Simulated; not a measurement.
## AlB2-type GdB2

The computed numbers are results of r²SCAN, scalar-relativistic (collinear spin) in a plane-wave PAW code at 500 eV, Γ-centred 12×12×8 mesh, 0.05 eV Gaussian smearing. The datasets are the program's generated set soft_2.

```cif
data_structure
_symmetry_space_group_name_H-M 'P 1'
_symmetry_Int_Tables_number 1
_cell_length_a 3.2921
_cell_length_b 3.2921
_cell_length_c 3.9771
_cell_angle_alpha 90.000
_cell_angle_beta 90.000
_cell_angle_gamma 120.000
_cell_volume 37.33
loop_
_atom_site_label
_atom_site_type_symbol
_atom_site_fract_x
_atom_site_fract_y
_atom_site_fract_z
_atom_site_occupancy
Gd1 Gd 0.00000 0.00000 0.00000 1
B1 B 0.33333 0.66667 0.50000 1
B2 B 0.66667 0.33333 0.50000 1
```

The compound is reported in the structure type of the start.

Magnetic state: ferromagnetic, site spin moments Gd 7.11 μB.

The cell above was scaled in volume, and shape and atoms were relaxed at each volume within its symmetry. Energies are counted from the cell above.

The cell is relaxed to zero pressure at this level.

```csv
V (Å³/atom),ΔE (meV/atom),P from the stress (GPa)
11.945,9.95,6.51
12.194,2.43,3.15
12.443,0.00,-0.03
12.692,2.33,-2.92
12.940,8.96,-5.60
13.314,26.25,-9.12
```

**Question.** Do the energies and the pressures agree? Compare −ΔE/ΔV between neighbouring points (1 meV/Å³ = 0.1602 GPa) with the mean of their pressures.

**Answer.** 
| interval (Å³/atom) | −ΔE/ΔV (GPa) | mean P (GPa) |
| --- | --- | --- |
| 11.95 to 12.19 | 4.8 | 4.8 |
| 12.19 to 12.44 | 1.6 | 1.6 |
| 12.44 to 12.69 | -1.5 | -1.5 |
| 12.69 to 12.94 | -4.3 | -4.3 |
| 12.94 to 13.31 | -7.4 | -7.4 |
They differ by 0.06 GPa at most.

**Question.** What do the two routes give for V0, B0 and B0′?

**Answer.** A third-order Birch–Murnaghan fit of the energies: V0 = 12.44 Å³/atom, B0 = 152 GPa, B0′ = 3.3. A polynomial of P in ln V, with B = −dP/d ln V at P = 0: V0 = 12.44 Å³/atom, B0 = 152 GPa, B0′ = 2.9. B0′ isn't converged to its last digit.

B0·V0 = 151.6 GPa × 12.44 Å³ = 11.77 eV/atom sets the scale: near the minimum ΔE ≈ ½ B0 V0 x², with x = V/V0 − 1, and a pressure of 1.5 GPa squeezes the volume by about 1 %. At the ends of the curve: x = −4.0 % predicts 9.4 meV/atom and the run gives 10.0; x = +7.0 % predicts 28.9 meV/atom and the run gives 26.2. The lopsidedness is anharmonic: atoms resist being pushed together more than being pulled apart.

Without a U the 4f levels of Gd lie too near the Fermi level, so their share of the states there, and what hangs on it, is overstated. These numbers lack spin–orbit coupling. The run wasn't fully tested for a lower electronic state. Site moments are of spin, integrated over atomic spheres. The run is a metal.

Timing: 6 of the runs behind this (inputs of 3 atoms) needed 31 to 41 s of wall time each (median 32 s), on 2 threads of Intel Xeon Platinum 8175M (Skylake/Cascade Lake). Launch command: `dft run input.yaml --threads 2 --pin off --max-ram 3072MiB --backend cpu --events-out ev --progress --plain --runs-dir out`. The hosts were shared with other jobs. The program was a development build.
